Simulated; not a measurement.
A relaxed cell of Sn₃PbS₄ is given with its symmetry left out. The cell was found from a structure generator's guess, not taken from experiment.

All numbers below come from DFT PBE, scalar-relativistic, plane waves, PAW. Cutoff 420 eV, Γ-centred mesh, Gaussian smearing, no spin polarisation.

```xyz
8
Lattice="4.1669 0.0000 0.0000 0.0000 4.1669 0.0000 0.0000 0.0000 11.7845" Properties=species:S:1:pos:R:3 pbc="T T T"
Sn    0.0000    0.0000    2.9698
Sn    2.0835    2.0835    5.8922
Sn    0.0000    0.0000    8.8147
Pb    2.0835    2.0835    0.0000
S     0.0000    0.0000    0.0000
S     2.0835    2.0835    2.9973
S     0.0000    0.0000    5.8922
S     2.0835    2.0835    8.7871
```

The zero of energy is the elements' standard structures at the same level; no fitted shifts are applied. The references include grey tin.

Q: What space group does it have?

A: P4/mmm (No. 123), with Sn and Pb ordered on rock salt sites. Conventional cell: a = 4.167 Å, c = 11.784 Å. Sn on a site of symmetry 4mm has 6 S at 2.92–2.97 Å; around Sn on a site of symmetry 4/mmm lie 6 S at 2.89–2.95 Å; around Pb lie 6 S at 2.95–3.00 Å; S on a site of symmetry 4/mmm has 4 Pb at 2.95 Å and 2 Sn at 2.97 Å; 2 more sites not described.

Q: What is its formation energy per atom?

A: −0.443 eV/atom.

Q: Is it a metal?

A: No, the gap on the 10×10×4 mesh is 0.12 eV.

The last run used a 10×10×4 mesh (in the run's order of axes) for its 8-atom cell and Gaussian smearing of 0.10 eV. Spin–orbit coupling, which can matter for Pb, is left out. Kohn–Sham gaps at this level usually fall short of measured ones. The missing spin–orbit coupling can work the other way here. The reference form of S is held partly by dispersion forces, which this level lacks. Small gaps are read on the mesh alone, and bands can cross between its points. Symmetry constrained the relaxation, so the result can be a saddle point. Another cell of Sn3PbS4 relaxed alike, in Pm, lies 23 meV/atom lower, so this cell isn't the stable form at this level.

Wall-clock times with 8 atoms in the input, where recorded: PBE single point, 14 s; PBE cell relaxation (2 runs), 5.2 to 6.5 min each. They ran on one thread of AMD EPYC (Zen 3). Launch command: `dft run input.yaml --threads 1 --pin off --max-ram 2560MiB --backend cpu --events-out ev --progress --plain --runs-dir out`. Each time covers all that its run computed. The hosts were shared, and the program was a development build.
